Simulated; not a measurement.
The calculation used an electronic-structure code, DFT PBE, scalar-relativistic, plane waves, PAW. All cells share a 420 eV cutoff and Γ-centred k meshes spaced about 0.3 Å⁻¹ or finer (0.25 for metals, 2π included). No spin polarisation in the final relaxations.

These are static total energies at zero pressure. All come from trial cells, and lower structures may exist.

Question: These unrelaxed guesses for Ga3As4Se are each relaxed within their symmetry. Order them by the energy at which they end, lowest first.
A.

```cif
data_structure
_symmetry_space_group_name_H-M 'P3m1'
_symmetry_Int_Tables_number 156
_cell_length_a 4.0000
_cell_length_b 4.0000
_cell_length_c 13.8000
_cell_angle_alpha 90.000
_cell_angle_beta 90.000
_cell_angle_gamma 120.000
_cell_volume 191.22
loop_
_atom_site_label
_atom_site_type_symbol
_atom_site_symmetry_multiplicity
_atom_site_Wyckoff_symbol
_atom_site_fract_x
_atom_site_fract_y
_atom_site_fract_z
_atom_site_occupancy
Ga1 Ga 1 b 0.33333 0.66667 0.06000 1
Ga2 Ga 1 c 0.66667 0.33333 0.29700 1
Ga3 Ga 1 a 0.00000 0.00000 0.53400 1
As1 As 1 b 0.33333 0.66667 0.23700 1
As2 As 1 c 0.66667 0.33333 0.47400 1
As3 As 1 a 0.00000 0.00000 0.71200 1
As4 As 1 b 0.33333 0.66667 0.78400 1
Se1 Se 1 a 0.00000 0.00000 0.00000 1
```

B.

```cif
data_structure
_symmetry_space_group_name_H-M 'R3m:H'
_symmetry_Int_Tables_number 160
_cell_length_a 7.8500
_cell_length_b 7.8500
_cell_length_c 9.6100
_cell_angle_alpha 90.000
_cell_angle_beta 90.000
_cell_angle_gamma 120.000
_cell_volume 512.85
loop_
_atom_site_label
_atom_site_type_symbol
_atom_site_symmetry_multiplicity
_atom_site_Wyckoff_symbol
_atom_site_fract_x
_atom_site_fract_y
_atom_site_fract_z
_atom_site_occupancy
Ga1 Ga 9 b 0.33333 0.16667 0.66667 1
As1 As 9 b 0.66667 0.83333 0.58333 1
As2 As 3 a 0.00000 0.00000 0.00000 1
Se1 Se 3 a 0.00000 0.00000 0.25000 1
```

C.

```cif
data_structure
_symmetry_space_group_name_H-M 'Pm-3m'
_symmetry_Int_Tables_number 221
_cell_length_a 5.9184
_cell_length_b 5.9184
_cell_length_c 5.9184
_cell_angle_alpha 90.000
_cell_angle_beta 90.000
_cell_angle_gamma 90.000
_cell_volume 207.30
loop_
_atom_site_label
_atom_site_type_symbol
_atom_site_symmetry_multiplicity
_atom_site_Wyckoff_symbol
_atom_site_fract_x
_atom_site_fract_y
_atom_site_fract_z
_atom_site_occupancy
Ga1 Ga 3 d 0.50000 0.00000 0.00000 1
As1 As 3 c 0.00000 0.50000 0.50000 1
As2 As 1 b 0.50000 0.50000 0.50000 1
Se1 Se 1 a 0.00000 0.00000 0.00000 1
```

Answer: A (ends in P3m1, 0 meV/atom), B (ends in R3m, 57 meV/atom), C (ends in Pm-3m, 138 meV/atom).

Weakly bound directions are ill-defined at this level, which has no dispersion term (P3m1), and this can change margins and order among such cells. In P3m1, R3m, Pm-3m an odd number of electrons in the primitive cell allows no gap without spin; a larger cell or a magnetic state could open one. A magnetic state wasn't ruled out in cells without spin, among them P3m1, R3m, Pm-3m. The P3m1 cell has imaginary phonons, to 34i cm⁻¹ on its k mesh, which in a cell without a gap can be an artefact. Without a clear test, and held by symmetry: R3m and Pm-3m. Some types were kept out of the candidates beforehand, so the set may lack a known form.

Cost: 6 of the runs behind this (PBE cell relaxation; inputs of 8 atoms) took 43 s to 12 min of wall time each (median 1.8 min), on one thread of Intel Xeon at 2.5 GHz (Skylake/Cascade Lake). Launch command: `dft run input.yaml --threads 1 --pin off --max-ram 2560MiB --backend cpu --events-out ev --progress --plain --runs-dir out`. The hosts were shared, and the program was a development build.
